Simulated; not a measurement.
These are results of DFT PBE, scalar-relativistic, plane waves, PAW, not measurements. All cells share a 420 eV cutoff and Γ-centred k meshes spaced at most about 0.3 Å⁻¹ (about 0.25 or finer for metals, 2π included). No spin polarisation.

All energies are static (0 K, no zero-point motion).

Question: Which of these relaxed structures of Al3BAs2 is the lowest in energy?
1.

Space group P-3m1 (No. 164). a = 3.516 Å, b = 3.516 Å, c = 8.952 Å, α = 90.00°, β = 90.00°, γ = 120.00°
```json
{"atom": "Al", "site": "2d", "symmetry": "3m.", "x": "0.3333", "y": "0.6667", "z": "0.8917"}
{"atom": "Al", "site": "1b", "symmetry": "-3m.", "x": "0.0000", "y": "0.0000", "z": "0.5000"}
{"atom": "B", "site": "1a", "symmetry": "-3m.", "x": "0.0000", "y": "0.0000", "z": "0.0000"}
{"atom": "As", "site": "2d", "symmetry": "3m.", "x": "0.3333", "y": "0.6667", "z": "0.3193"}
```

2.

Space group P-6m2 (No. 187). a = 4.171 Å, b = 4.171 Å, c = 6.778 Å, α = 90.00°, β = 90.00°, γ = 120.00°
| atom | site | symmetry | x | y | z |
| --- | --- | --- | --- | --- | --- |
| Al | 1a | -6m2 | 0.0000 | 0.0000 | 0.0000 |
| Al | 1d | -6m2 | 0.3333 | 0.6667 | 0.5000 |
| Al | 1c | -6m2 | 0.3333 | 0.6667 | 0.0000 |
| B | 1b | -6m2 | 0.0000 | 0.0000 | 0.5000 |
| As | 2i | 3m. | 0.6667 | 0.3333 | 0.7467 |

3.

Space group P-4m2 (No. 115). a = 3.873 Å, b = 3.873 Å, c = 9.511 Å, α = 90.00°, β = 90.00°, γ = 90.00°
```tsv
atom	site	symmetry	x	y	z
Al	2g	2mm.	0.0000	0.5000	0.5927
Al	1b	-4m2	0.5000	0.5000	0.0000
B	1d	-4m2	0.0000	0.0000	0.5000
As	2f	2mm.	0.5000	0.5000	0.7560
```

4.

Space group P6/mmm (No. 191). a = 6.347 Å, b = 6.347 Å, c = 3.605 Å, α = 90.00°, β = 90.00°, γ = 120.00°
```tsv
atom	site	symmetry	x	y	z
Al	3g	mmm	0.5000	0.0000	0.5000
B	1a	6/mmm	0.0000	0.0000	0.0000
As	2c	-6m2	0.6667	0.3333	0.0000
```

Answer: 1. The next of these, cell 3, lies 0.39 eV/atom higher. Counting As or B atoms around Al (for each partner element, those within 1.25 times its shortest distance or 1.15 times the sum of covalent radii, where it is the nearest in units of that sum or under 1.3; the shortest distance is added where it is long for a bond; a slash parts the counts of unlike sites): cell 1 has Al 6; cell 3 has Al 2/4; cell 2 has Al 6 from 3.0 Å/9; cell 4 has Al 4. All come from invented guesses. Even the lowest of the cells shown lies +0.06 eV/atom against the elements.

Cells relaxed within their symmetry can be saddle points. Some types were kept out of the candidates beforehand, so the set may lack a known form.
